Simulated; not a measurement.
Relaxing an invented In₃GaAs₂ structure

Theory: DFT PBE, scalar-relativistic, plane waves, PAW. Cutoff 420 eV, Gaussian smearing, Γ-centred meshes. Cell and atoms relax first on a coarse mesh and then on a finer one. In between, the cell is made exact in the group found at 0.06 Å. In metals the finer mesh still leaves noise of several meV/atom or more. The steps can't lower the symmetry of their start. No spin polarisation.

The guess for In₃GaAs₂ was made by a generator: random cell by space group and Wyckoff sites (P4mm, No. 99). The dimensions are guesses.

```yaml
crystal:
  lattice:
    - [4.45695, 0.00000, 0.00000]
    - [0.00000, 4.45695, 0.00000]
    - [0.00000, 0.00000, 8.62295]
  atoms:
    - { symbol: In, position: [0.50000, 0.50000, 0.27383] }
    - { symbol: In, position: [0.50000, 0.00000, 0.34040] }
    - { symbol: In, position: [0.00000, 0.50000, 0.34040] }
    - { symbol: Ga, position: [0.00000, 0.00000, 0.29815] }
    - { symbol: As, position: [0.00000, 0.00000, 0.93498] }
    - { symbol: As, position: [0.50000, 0.50000, 0.70497] }
```

Formation energies are uncorrected and refer to the elements' standard structures at the same level.

Problem. Describe the relaxed structure.

Solution. The symmetry stays P4mm (No. 99). The volume per atom grows by 1.6 %, from 28.5 to 29.0 Å³. The shortest distance goes from 2.26 Å (In–Ga) to 2.39 Å (Ga–As). The energy falls by about 2.6 eV/atom (the start's value is from the coarse mesh). The end is written in a standard setting, so origin, axes and order of atoms can differ from the start's. Conventional cell: a = 4.413 Å, c = 8.936 Å. Around In on a site of symmetry 4mm lie 1 As at 2.86 Å, 4 As at 3.13 Å, 4 Ga at 4.06 Å and 4 In at 4.41 Å; In on a site of symmetry 2mm is surrounded by 2 Ga at 2.81 Å, 2 As at 2.81 Å and 4 In at 3.12 Å; around Ga lie 1 As at 2.39 Å and 4 In at 2.81 Å; As on its first site is surrounded by 1 Ga at 2.39 Å and 4 In at 3.13 Å; As on its second site has 5 In at 2.81–2.86 Å.

```cif
data_structure
_symmetry_space_group_name_H-M 'P4mm'
_symmetry_Int_Tables_number 99
_cell_length_a 4.4127
_cell_length_b 4.4127
_cell_length_c 8.9364
_cell_angle_alpha 90.000
_cell_angle_beta 90.000
_cell_angle_gamma 90.000
_cell_volume 174.01
loop_
_atom_site_label
_atom_site_type_symbol
_atom_site_symmetry_multiplicity
_atom_site_Wyckoff_symbol
_atom_site_fract_x
_atom_site_fract_y
_atom_site_fract_z
_atom_site_occupancy
In1 In 1 b 0.50000 0.50000 0.98815 1
In2 In 2 c 0.50000 0.00000 0.47303 1
Ga1 Ga 1 a 0.00000 0.00000 0.27921 1
As1 As 1 a 0.00000 0.00000 0.01158 1
As2 As 1 b 0.50000 0.50000 0.66773 1
```

Problem. Give its energy and gap.

Solution. The formation energy is +0.08 eV/atom and the gap on the 8×8×4 mesh of the 6-atom cell is 0 eV (a metal).

A positive value: parting into the elements would lower its energy.

The last run used Gaussian smearing of 0.10 eV. The reference form of As is held partly by dispersion forces, which this level lacks. Symmetry constrained the relaxation, so the result can be a saddle point. Another cell of In3GaAs2 relaxed alike, in P-3m1, lies 40 meV/atom lower, so this cell isn't the stable form at this level.

Wall-clock times with 6 atoms in the input, where recorded: PBE single point, 14 s; PBE cell relaxation (3 runs), 6.1 to 12 min each. They ran on one thread of AMD EPYC (Zen 3). Launch command: `dft run input.yaml --threads 1 --pin off --max-ram 2560MiB --backend cpu --events-out ev --progress --plain --runs-dir out`. The times give a sense of scale, and aren't a controlled comparison. The hosts were shared, and the program was a development build.
